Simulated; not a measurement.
The calculation used an electronic-structure code, DFT PBE, scalar-relativistic, plane waves, PAW. Settings: cutoff 420 eV, Γ-centred meshes spaced at most about 0.3 Å⁻¹, and about 0.25 Å⁻¹ or finer for metals (2π included), Gaussian smearing. Collinear spin in cells that started with moments and kept them past the coarse steps, no spin elsewhere.

Each of these unrelaxed guesses is relaxed in cell and atoms within its symmetry. A guess keeps its type if space group and coordination stay and the shape of the cell changes little (axis ratios within about 15 %, angles within 6°); the volume may change.

1. CdRuC4N4 (collinear spin from parallel moments)

Space group P-43m (No. 215). a = 5.954 Å, b = 5.954 Å, c = 5.954 Å, α = 90.00°, β = 90.00°, γ = 90.00°
```csv
atom,site,symmetry,x,y,z
Cd,1a,-43m,0.0000,0.0000,0.0000
Ru,1b,-43m,0.5000,0.5000,0.5000
C,4e,.3m,0.1940,0.1940,0.1940
N,4e,.3m,0.3075,0.3075,0.3075
```

2. CoAgC4N4 (collinear spin from parallel moments)

Space group P-43m (No. 215). a = 6.013 Å, b = 6.013 Å, c = 6.013 Å, α = 90.00°, β = 90.00°, γ = 90.00°
```tsv
atom	site	symmetry	x	y	z
Co	1a	-43m	0.0000	0.0000	0.0000
Ag	1b	-43m	0.5000	0.5000	0.5000
C	4e	.3m	0.1841	0.1841	0.1841
N	4e	.3m	0.2964	0.2964	0.2964
```

3. BiBrF3

Space group R3m:H (No. 160). a = 6.135 Å, b = 6.135 Å, c = 7.511 Å, α = 90.00°, β = 90.00°, γ = 120.00°
| atom | site | symmetry | x | y | z |
| --- | --- | --- | --- | --- | --- |
| Bi | 3a | 3m | 0.0000 | 0.0000 | 0.3119 |
| Br | 3a | 3m | 0.0000 | 0.0000 | 0.8033 |
| F | 9b | .m | 0.1377 | 0.8623 | 0.6740 |

Task: Which guesses survive the relaxation?

Result: Guesses 1 and 2 keep their type.

```tsv
guess	kept	start group	end group	V start (Å³/atom)	V end	b/a and c/a, end over start	nearest neighbours start	nearest neighbours end
1	yes	P-43m	P-43m	21.1	24.1	1.00, 1.00	C 1, Cd 4, N 1, Ru 4	C 1, Cd 4, N 1, Ru 4
2	yes	P-43m	P-43m	21.7	22.2	1.00, 1.00	Ag 4, C 1, Co 4, N 1	Ag 4, C 1, Co 4, N 1
3	no	R3m	R3m	16.3	23.7	1.00, 1.08	Bi 12, Br 3, F 1	Bi 3, Br 4, F 1
```

Neighbours count within 15 % of an atom's shortest distance; end groups are read at 0.02 Å (0.05 Å in metals).

Weakly bound directions are ill-defined at this level, which has no dispersion term (BiBrF3 R3m). Spin–orbit coupling, which can matter for Bi, is left out. In such compounds of Co a zero gap at this level may well be an artefact, since no Hubbard U is applied. In BiBrF3 R3m an odd number of electrons in the primitive cell allows no gap without spin; a larger cell or a magnetic state could open one. A magnetic state wasn't ruled out in cells without spin, among them BiBrF3 R3m. The magnetic state reached may not be the lowest. Cells relaxed within their symmetry can be saddle points.

Cost: 3 of the runs behind this (PBE cell relaxation; inputs of 5 to 10 atoms) needed 3.1 to 7.5 min of wall time each, on one thread of various Intel Xeon processors. Launch command: `dft run input.yaml --threads 1 --pin off --max-ram 2560MiB --backend cpu --events-out ev --progress --plain --runs-dir out`. The hosts were shared with other jobs. The program was a development build.
